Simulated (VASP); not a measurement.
# Ta2Si (P-62m) in VASP: relaxation of cell and atoms with PBE

Aim: the relaxation of cell and atoms of Ta2Si with PBE.

All numbers are computed with VASP 6.6.1; they aren't measurements. Logs are shortened: lines on timing, memory, paths and dates and some standing lists are left out, and cuts for length are marked.

## (1) Starting point

It takes space group P-62m (No. 189, hexagonal). The conventional cell has a = 6.490 Å, b = 6.490 Å, c = 3.820 Å, α = 90.00°, β = 90.00°, γ = 120.00°. Around Ta (site symmetry m2m) lie 4 Si at 2.45 to 2.54 Å. Ta (site symmetry m2m) has 5 Si at 2.63 to 2.74 Å and 6 Ta at 2.90 to 3.00 Å as nearest neighbours. Si (site symmetry -6) is surrounded by 9 Ta at 2.45 to 2.74 Å. Si (site symmetry -62m) is surrounded by 9 Ta at 2.54 to 2.63 Å.

The cell was built by a generator and needn't be a form met in nature.

## (2) Relaxation of cell and atoms, PBE

The input, INCAR:

```
SYSTEM = Ta2Si
ALGO = Fast
EDIFF = 1E-4
EDIFFG = -0.08
ENCUT = 520
GGA = PE
IBRION = 2
ISIF = 3
ISMEAR = 0
LASPH = .TRUE.
LCHARG = .FALSE.
LREAL = Auto
LWAVE = .FALSE.
NELM = 60
NSW = 24
PREC = Normal
SIGMA = 0.15
```

The input, KPOINTS:

```
k-points
0
G
  3 3 5
  0 0 0
```

The input, POSCAR:

```
Ta2Si
1.0
    6.4900000000      0.0000000000      0.0000000000
   -3.2450000000      5.6205048700      0.0000000000
    0.0000000000      0.0000000000      3.8200000000
Ta Si
6 3
Direct
    0.2570499900      0.0000000000      0.0000000000
    0.7429500000      0.7429500000      0.0000000000
    0.0000000000      0.2570499900      0.0000000000
    0.5940499900      0.0000000000      0.5000000000
    0.0000000000      0.5940499900      0.5000000000
    0.4059500100      0.4059500100      0.5000000000
    0.6666666700      0.3333333300      0.0000000000
    0.3333333300      0.6666666700      0.0000000000
    0.0000000000      0.0000000000      0.5000000000
```

Potentials or basis: VASP PAW PBE potentials, release 64 (Ta_pv, Si).

Run with:

```
$ cat potpaw_PBE.64/Ta_pv/POTCAR potpaw_PBE.64/Si/POTCAR > POTCAR
$ mpirun -np 1 vasp_std > vasp.out
```

OUTCAR:

```text
SYSTEM = Ta2Si
   EDIFF = 1E-4
   EDIFFG = -0.08
   ENCUT = 520
   GGA = PE
   IBRION = 2
   ISIF = 3
   ISMEAR = 0
   LASPH = .TRUE.
   LREAL = Auto
   NELM = 60
   NSW = 24
   PREC = Normal

 ion  position               nearest neighbor table
   1  0.257  0.000  0.000-   8 2.45   7 2.45   9 2.54   9 2.54   3 2.89   2 2.89   4 2.90   4 2.90
                             5 3.00   6 3.00   5 3.00   6 3.00
   2  0.743  0.743  0.000-   7 2.45   8 2.45   9 2.54   9 2.54   3 2.89   1 2.89   6 2.90   6 2.90
                             4 3.00   4 3.00   5 3.00   5 3.00
   3  0.000  0.257  0.000-   7 2.45   8 2.45   9 2.54   9 2.54   1 2.89   2 2.89   5 2.90   5 2.90
                             4 3.00   4 3.00   6 3.00   6 3.00
   4  0.594  0.000  0.500-   9 2.63   7 2.74   7 2.74   8 2.74   8 2.74   1 2.90   1 2.90   3 3.00
                             3 3.00   2 3.00   2 3.00   5 3.41   6 3.41   6 3.41   5 3.41
   5  0.000  0.594  0.500-   9 2.63   8 2.74   8 2.74   7 2.74   7 2.74   3 2.90   3 2.90   1 3.00
                             1 3.00   2 3.00   2 3.00   4 3.41   4 3.41   6 3.41   6 3.41
   6  0.406  0.406  0.500-   9 2.63   8 2.74   8 2.74   7 2.74   7 2.74   2 2.90   2 2.90   1 3.00
                             1 3.00   3 3.00   3 3.00   4 3.41   4 3.41   5 3.41   5 3.41
   7  0.667  0.333  0.000-   3 2.45   2 2.45   1 2.45   4 2.74   4 2.74   5 2.74   5 2.74   6 2.74
                             6 2.74
   8  0.333  0.667  0.000-   1 2.45   2 2.45   3 2.45   5 2.74   5 2.74   4 2.74   4 2.74   6 2.74
                             6 2.74
   9  0.000  0.000  0.500-   3 2.54   3 2.54   1 2.54   1 2.54   2 2.54   2 2.54   6 2.63   5 2.63
                             4 2.63

  LATTYP: Found a hexagonal cell.
 ALAT       =     6.4900000000
 C/A-ratio  =     0.5885978428

  Lattice vectors:

 A1 = (   6.4900000000,   0.0000000000,   0.0000000000)
 A2 = (  -3.2450000000,   5.6205048700,   0.0000000000)
 A3 = (   0.0000000000,   0.0000000000,   3.8200000000)

Analysis of symmetry for initial positions (statically):
=====================================================================
 Subroutine PRICEL returns:
 Original cell was already a primitive cell.

 Routine SETGRP: Setting up the symmetry group for a
 hexagonal supercell.

 Subroutine GETGRP returns: Found 12 space group operations
 (whereof 12 operations were pure point group operations)
 out of a pool of 24 trial point group operations.

The static configuration has the point symmetry D_3h.

Analysis of symmetry for dynamics (positions and initial velocities):
=====================================================================
 Subroutine PRICEL returns:
 Original cell was already a primitive cell.

 Routine SETGRP: Setting up the symmetry group for a
 hexagonal supercell.

 Subroutine GETGRP returns: Found 12 space group operations
 (whereof 12 operations were pure point group operations)
 out of a pool of 24 trial point group operations.

The dynamic configuration has the point symmetry D_3h.

 Subroutine INISYM returns: Found 12 space group operations
 (whereof 12 operations are pure point group operations),
 and found     1 'primitive' translations

----------------------------------------------------------------------------------------

                                     Primitive cell

  volume of cell :     139.3424

  direct lattice vectors                    reciprocal lattice vectors
     6.490000000  0.000000000  0.000000000     0.154083205  0.088959980  0.000000000
    -3.245000000  5.620504870  0.000000000     0.000000000  0.177919960  0.000000000
     0.000000000  0.000000000  3.820000000     0.000000000  0.000000000  0.261780105

  length of vectors
     6.490000000  6.490000000  3.820000000     0.177919960  0.177919960  0.261780105

  position of ions in fractional coordinates (direct lattice)
     0.257049990  0.000000000  0.000000000
     0.742950000  0.742950000  0.000000000
     1.000000000  0.257049990  0.000000000
     0.594049990  0.000000000  0.500000000
     1.000000000  0.594049990  0.500000000
     0.405950010  0.405950010  0.500000000
     0.666666670  0.333333330  0.000000000
     0.333333330  0.666666670  0.000000000
     0.000000000  0.000000000  0.500000000

  ion indices of the primitive-cell ions
   primitive index   ion index
                 1           1
                 2           2
                 3           3
                 4           4
                 5           5
                 6           6
                 7           7
                 8           8
                 9           9

----------------------------------------------------------------------------------------

 KPOINTS: k-points

Automatic generation of k-mesh.
 Grid dimensions read from file:
 generate k-points for:    3    3    5

 Generating k-lattice:

  Cartesian coordinates                     Fractional coordinates (reciprocal lattice)
     0.051361068  0.029653327  0.000000000     0.333333333 -0.000000000  0.000000000
     0.000000000  0.059306653  0.000000000     0.000000000  0.333333333  0.000000000
     0.000000000  0.000000000  0.052356021     0.000000000  0.000000000  0.200000000

  Length of vectors
     0.059306653  0.059306653  0.052356021

  Shift w.r.t. Gamma in fractional coordinates (k-lattice)
     0.000000000  0.000000000  0.000000000

 Subroutine IBZKPT returns following result:
 ===========================================

 Found      9 irreducible k-points:

 Following reciprocal coordinates:
            Coordinates               Weight
  0.000000  0.000000  0.000000      1.000000
  0.333333 -0.000000  0.000000      6.000000
  0.333333  0.333333  0.000000      2.000000
  0.000000  0.000000  0.200000      2.000000
  0.333333 -0.000000  0.200000     12.000000
  0.333333  0.333333  0.200000      4.000000
  0.000000  0.000000  0.400000      2.000000
  0.333333 -0.000000  0.400000     12.000000
  0.333333  0.333333  0.400000      4.000000
   k-points           NKPTS =      9   k-points in BZ     NKDIM =      9   number of bands    NBANDS=     46
   number of dos      NEDOS =    301   number of ions     NIONS =      9
   total plane-waves  NPLWV =  31104
   dimension x,y,z NGX =    36 NGY =   36 NGZ =   24
   dimension x,y,z NGXF=    72 NGYF=   72 NGZF=   48
   ions per type =               6   3
   NGX,Y,Z   is equivalent  to a cutoff of   9.22,  9.22, 10.44 a.u.
   NGXF,Y,Z  is equivalent  to a cutoff of  18.44, 18.44, 20.89 a.u.
 SYSTEM =  Ta2Si
   PREC   = normal    normal or accurate (medium, high low for compatibility)
   ISTART =      0    job   : 0-new  1-cont  2-samecut
   ICHARG =      2    charge: 1-file 2-atom 10-const
   ISPIN  =      1    spin polarized calculation?
   LNONCOLLINEAR =      F non collinear calculations
   LSORBIT =      F    spin-orbit coupling
   LASPH  =      T    aspherical Exc in radial PAW
   ENCUT  =  520.0 eV  38.22 Ry    6.18 a.u.  12.07 12.07  7.10*2*pi/ulx,y,z
   NELM   =     60;   NELMIN=  2; NELMDL= -5     # of ELM steps
   EDIFF  = 0.1E-03   stopping-criterion for ELM
   LREAL  =      T    real-space projection
   EDIFFG = -.8E-01   stopping-criterion for IOM
   NSW    =     24    number of steps for IOM
   IBRION =      2    ionic relax: 0-MD 1-quasi-New 2-CG
   NFREE  =      1    steps in history (QN), initial steepest desc. (CG)
   ISIF   =      3    stress and relaxation
   ISYM   =      2    0-nonsym 1-usesym 2-fastsym
   POTIM  = 0.5000    time-step for ionic-motion
   TEBEG  =    0.0;   TEEND  =   0.0 temperature during run
   PSTRESS=    0.0 pullay stress
   NELECT =      78.0000    total number of electrons
   NUPDOWN=      -1.0000    fix difference up-down
   EMIN   =  10.00;   EMAX   =-10.00  energy-range for DOS
   EFERMI =   0.00;   METHOD = LEGACY
   ISMEAR =     0;   SIGMA  =   0.15  broadening in eV -4-tet -1-fermi 0-gaus
   EFERMI_NEDOS =   21; number of points for ismear=-14 and -15
   IALGO  =     68    algorithm
   IMIX   =      4    mixing-type and parameters
     AMIX     =   0.40;   BMIX     =  1.00
     AMIX_MAG =   1.60;   BMIX_MAG =  1.00
  volume/ion in A,a.u.               =      15.48       104.48
  Fermi-wavevector in a.u.,A,eV,Ry     =   1.349207  2.549631 24.767493  1.820359
  Thomas-Fermi vector in A             =   2.476813
   LORBIT       =      0    0 simple, 1 ext, 2 COOP (PROOUT), +10 PAW based schemes
   GGA     = PE    functional components
   LHFCALC =     F    Hartree Fock is set to
   AEXX    =    0.0000 exact exchange contribution
   IVDW    =     0    specifies the selected vdW correction
   LEPSILON=     F    determine dielectric tensor
   LRPA    =     F    only Hartree local field effects (RPA)
 conjugate gradient relaxation of ions
 non-spin polarized calculation
 RMM-DIIS sequential band-by-band and
 Gauss-broadening in eV      SIGMA  =   0.15
  energy-cutoff  :      520.00
  volume of cell :      139.34
 maximum number of plane-waves:      3770
   NGX = 25   NGY = 25   NGZ = 15

--------------------------------------- Ionic step        1  -------------------------------------------

 number of electron      77.9999988 magnetization

 Free energy of the ion-electron system (eV)
  ---------------------------------------------------
  ext. energy  EPLUGINS =         0.00000000
  ---------------------------------------------------
  free energy    TOTEN  =       -89.08887308 eV

  energy without entropy =      -89.00709816  energy(sigma->0) =      -89.04798562

------------------------ aborting loop because EDIFF is reached ----------------------------------------

  FORCE on cell =-STRESS in cart. coord.  units (eV):
  Direction    XX          YY          ZZ          XY          YZ          ZX
  --------------------------------------------------------------------------------------
  -------------------------------------------------------------------------------------
  Total       24.3007016     24.3007016      0.4338635      0.0000000     -0.0000000      0.0000000
  in kB      279.4126134    279.4126134      4.9886191      0.0000000     -0.0000000      0.0000000
  external PRESSURE =     187.9379486 kB  Pullay stress =       0.0000000 kB
[... 110 lines left out ...]
  FREE ENERGIE OF THE ION-ELECTRON SYSTEM (eV)
  ---------------------------------------------------
  free  energy   TOTEN  =       -90.2878715487 eV

  energy  without entropy=      -90.1783428491  energy(sigma->0) =      -90.23310720

[... ionic steps 4 to 13 ...]

--------------------------------------- Ionic step       14  -------------------------------------------

 number of electron      77.9999920 magnetization

------------------------ aborting loop because EDIFF is reached ----------------------------------------
[... 81 lines left out ...]
--------------------------------------- Ionic step       16  -------------------------------------------

 number of electron      77.9999925 magnetization

 Free energy of the ion-electron system (eV)
  ---------------------------------------------------
  ext. energy  EPLUGINS =         0.00000000
  ---------------------------------------------------
  free energy    TOTEN  =       -91.08199155 eV

  energy without entropy =      -90.97709128  energy(sigma->0) =      -91.02954142

 E-fermi :   7.2379     XC(G=0): -12.3062

 val. band max:        7.2022740047   @ k =   0.3333   0.3333   0.2000
 cond. band min:       7.2802237117   @ k =   0.3333   0.3333   0.4000
 fundamental gap:      0.0779497070
 Fermi energy:         7.2379296741

 k-point     1 :       0.0000    0.0000    0.0000
  band No.  band energies     occupation
      1     -27.4792      2.00000
      2     -27.3695      2.00000
      3     -27.3532      2.00000
      4     -27.3532      2.00000
      5     -27.3228      2.00000
      6     -27.3228      2.00000
[... 466 lines left out ...]
  FREE ENERGIE OF THE ION-ELECTRON SYSTEM (eV)
  ---------------------------------------------------
  free  energy   TOTEN  =       -91.0819915484 eV

  energy  without entropy=      -90.9770912820  energy(sigma->0) =      -91.02954142

 reached required accuracy - stopping structural energy minimisation
```

It took 2.7 min on 1 thread of Intel Xeon 6975P-C (Granite Rapids), shared host; peak memory 0.2 GiB.

Results:

```
Free energy                            : -91.0820 eV
Relaxed volume                         : 16.44 Å³/atom
Relaxed cell                           : a = 7.081 Å, b = 7.081 Å, c = 3.407 Å, α = 90.00°, β = 90.00°, γ = 120.00°
Space group after relaxing (to 0.05 Å) : P-62m (No. 189)
Energy gained by relaxing              : 221.5 meV/atom
Ionic steps                            : 16
Pressure after relaxing                : 0.0 GPa
Largest force after relaxing           : 0.036 eV/Å
Band gap on the k mesh                 : none (metal or under the smearing width)
```

Forces in eV/Å, atoms in the order of the input:
```
Ta   0.036  0.000  0.000
Ta  -0.018 -0.031  0.000
Ta  -0.018  0.031  0.000
Ta   0.020  0.000  0.000
Ta  -0.010  0.017  0.000
Ta  -0.010 -0.017  0.000
Si   0.000  0.000  0.000
Si   0.000  0.000  0.000
Si   0.000  0.000  0.000
```

Step by step:
```csv
step,energy change (eV),largest force (eV/Å),pressure (GPa),volume (Å³)
1,0.0000,1.4935,18.79,139.34
2,1.1279,1.0483,-25.35,178.42
3,-1.1990,0.2948,-5.78,154.31
4,-1.2034,0.3185,-4.84,153.50
5,-1.7449,1.1549,0.29,148.60
6,-1.7666,1.3445,1.60,147.58
7,-1.9412,0.3614,-1.25,149.06
8,-1.9501,0.3639,-1.84,149.42
9,-1.9547,0.3176,3.02,145.88
10,-1.9688,0.3753,0.72,147.48
11,-1.9858,0.1573,0.52,147.57
12,-1.9894,0.1123,0.42,147.62
13,-1.9899,0.1188,0.44,147.64
14,-1.9905,0.0385,-0.96,148.60
15,-1.9915,0.0877,-0.52,148.14
16,-1.9931,0.0357,-0.05,147.94
```

Final structure:
```
Ta Si
1.0
     7.08082    0.00000    0.00000
    -3.54041    6.13217    0.00000
     0.00000    0.00000    3.40705
Ta Si
6 3
Direct
  0.26175 0.00000 0.00000
  0.73825 0.73825 0.00000
  0.00000 0.26175 0.00000
  0.59555 0.00000 0.50000
  0.00000 0.59555 0.50000
  0.40445 0.40445 0.50000
  0.66667 0.33333 0.00000
  0.33333 0.66667 0.00000
  0.00000 0.00000 0.50000
```

Caveat: the k mesh is coarse (spacing up to 0.37 Å⁻¹), so the values aren't converged; the relaxation stopped at a loose force limit of 0.08 eV/Å, so its end isn't a converged minimum. Spin-orbit coupling is left out, which matters for the levels of Ta.
